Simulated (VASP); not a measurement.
Runs of VASP 6.6.1 on BeH2. It takes space group Im-3m (No. 229, cubic). The conventional cell has a = 4.775 Å, b = 4.775 Å, c = 4.775 Å, α = 90.00°, β = 90.00°, γ = 90.00°. Be (site symmetry 4/mmm) has 4 H at 1.19 Å as nearest neighbours. H (site symmetry -4m2) has 2 Be at 1.19 Å as nearest neighbours. The cell was built by a generator and needn't be a form met in nature.

| task | cell | k mesh | cutoff (eV) | gap on the mesh (eV) | pressure (GPa) | relaxed volume (Å³/atom) |
| --- | --- | --- | --- | --- | --- | --- |
| relaxation of cell and atoms | relaxed | 6 × 6 × 6 | 600 | none | -0.1 | (a) |
| single point | Im-3m, 11.9 Å³/atom | 10 × 10 × 10 | 520 | none | -0.1 | - |
| single point | Im-3m, 11.97 Å³/atom | 6 × 6 × 6 | 520 | none | -0.2 | - |
| relaxation of cell and atoms | relaxed | 10 × 10 × 10 | 600 | none | -0.1 | 11.95 |

Alike in all rows: level PBE; potentials or basis VASP PAW PBE potentials, release 64 (Be, H); no spin polarisation; smearing gaussian 0.1 eV.

Fill in the values left out.

(a) 11.80.

Caveats: the volume moved by over 15 % at a fixed basis, so the end points are rough (some runs).

A gap of «none» marks a metal or a gap under the smearing width.

Wall times with 9 atoms in the input: PBE single point (2 runs), 19 to 58 s each; PBE cell relaxation (2 runs), 40 to 58 s each. They ran on one MPI rank of AMD EPYC 9R45 (Zen 5). Launch command: `mpirun -np 1 vasp_std > vasp.out`. The times give a sense of scale, and aren't a controlled comparison. The hosts were shared with other jobs, which can slow a run.
